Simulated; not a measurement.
A crystal relaxed with r2SCAN has space group Pmc2_1 (No. 26) and a = 3.513 Å, b = 6.087 Å, c = 5.757 Å.

| atom | site | x | y | z |
| --- | --- | --- | --- | --- |
| N | 2a | 0.0000 | 0.6520 | 0.0000 |
| P | 2b | 0.5000 | 0.1709 | 0.0012 |
| Xx | 2a | 0.0000 | 0.6367 | 0.3435 |
| Xx | 2b | 0.5000 | 0.2041 | 0.4053 |

With r2SCAN the valence top lies at Y–Γ (0.57 of the way from Y) and the conduction bottom at Γ, 0.55 eV higher; the smallest vertical gap, at Γ, is 0.59 eV. HSE06 gives an indirect gap of 1.07 eV, from Y–Γ (0.57 of the way from Y) to Γ; the least direct gap is 1.11 eV at Γ. Meshes: r2SCAN 8×4×4, HSE06 4×4×4.

Question: Which element is Xx?
A. Al
B. In
C. Tl
D. Ga

Answer: D. Xx is Ga: Ga₂PN, ordered on the wurtzite lattice (Pmc2_1) with 8 atoms a cell. Around N lie 4 Ga at 1.97–2.04 Å; around P lie 4 Ga at 2.30–2.35 Å; around Ga lie 2 N at 1.97–1.98 Å and 2 P at 2.30 Å; around Ga lie 2 N at 2.04 Å and 2 P at 2.34–2.35 Å.

Spin-unpolarised throughout. Whether this structure exists isn't addressed.

Where an edge lies off the special points, it is a point of the mesh or the k point where a search put PBE's edge or least direct gap, reused for the other functionals, whose own edges may lie a little apart.

The meshes of the hybrids are coarse, so their gaps aren't converged to the digits shown.

Cost: 6 timed runs behind this (inputs of 8 atoms) took 17 s to 3.5 min of wall time each (median 63 s), on 4 threads of Arm Neoverse V1. Among them: PBE band structure, 17 s; r2SCAN single point, 23 s; r2SCAN relaxation, 61 s; PBE relaxation, 66 s; HSE06 single point, 3.4 min. Each time covers all that its run computed. The hosts were shared, and the program was a development build.
